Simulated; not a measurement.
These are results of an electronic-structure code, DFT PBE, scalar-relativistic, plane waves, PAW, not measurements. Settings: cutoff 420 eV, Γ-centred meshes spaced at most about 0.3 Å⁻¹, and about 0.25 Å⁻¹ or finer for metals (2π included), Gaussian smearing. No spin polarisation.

These are static total energies at zero pressure.

Two relaxed structures of ScSi₄O:

A.

```
CELL_PARAMETERS angstrom
2.53200 -5.32197 0.00000
2.53200 5.32197 0.00000
0.00000 0.00000 3.40329
ATOMIC_POSITIONS crystal
Sc 0.00000 0.00000 0.00000
Si 0.62140 0.37860 0.00000
Si 0.37860 0.62140 0.00000
Si 0.50000 0.00000 0.50000
Si 0.00000 0.50000 0.50000
O 0.50000 0.50000 0.50000
```

B.

```
CELL_PARAMETERS angstrom
0.00000 3.50743 3.50743
3.50743 0.00000 3.50743
3.50743 3.50743 0.00000
ATOMIC_POSITIONS crystal
Sc 0.25000 0.25000 0.25000
Si 0.62630 0.62630 0.12110
Si 0.62630 0.12110 0.62630
Si 0.12110 0.62630 0.62630
Si 0.62630 0.62630 0.62630
O 0.00000 0.00000 0.00000
```

Task: Which would you expect to be lower, and how large is the difference?

Result: B is lower, by 65 meV/atom. A has space group Cmmm (No. 65), 15.3 Å³/atom and no gap on its mesh; B has space group F-43m (No. 216), 14.4 Å³/atom and no gap. The shortest distance is 2.14 Å (Si–O) in A and 2.45 Å (Si–Si) in B. A and B both hold Si–Si bonds in all directions. The denser one is the lower, and pressure would at first widen the difference. In A, around Sc lie 4 Si at 2.84 Å and 4 O at 3.05 Å; Si on a site of symmetry m2m is surrounded by 2 O at 2.14 Å, 5 Si at 2.52–2.58 Å and 2 Sc at 2.84 Å; O is surrounded by 4 Si at 2.14 Å, 4 Si at 2.95 Å and 4 Sc at 3.05 Å; 1 more site not described. In B, around Sc lie 12 Si at 2.91 Å and 4 O at 3.04 Å; Si is surrounded by 6 Si at 2.45–2.51 Å, 3 O at 2.91 Å and 3 Sc at 2.91 Å; O has 12 Si at 2.91 Å and 4 Sc at 3.04 Å. Both come from invented guesses. The lowest form computed isn't among them: it has space group P6/mmm (No. 191), 15.6 Å³/atom and lies 15 meV/atom below the best shown.

A magnetic state wasn't ruled out in cells without spin, among them Cmmm, F-43m. Cells relaxed within their symmetry can be saddle points. Some types were kept out of the candidates beforehand, so the set may lack a known form.
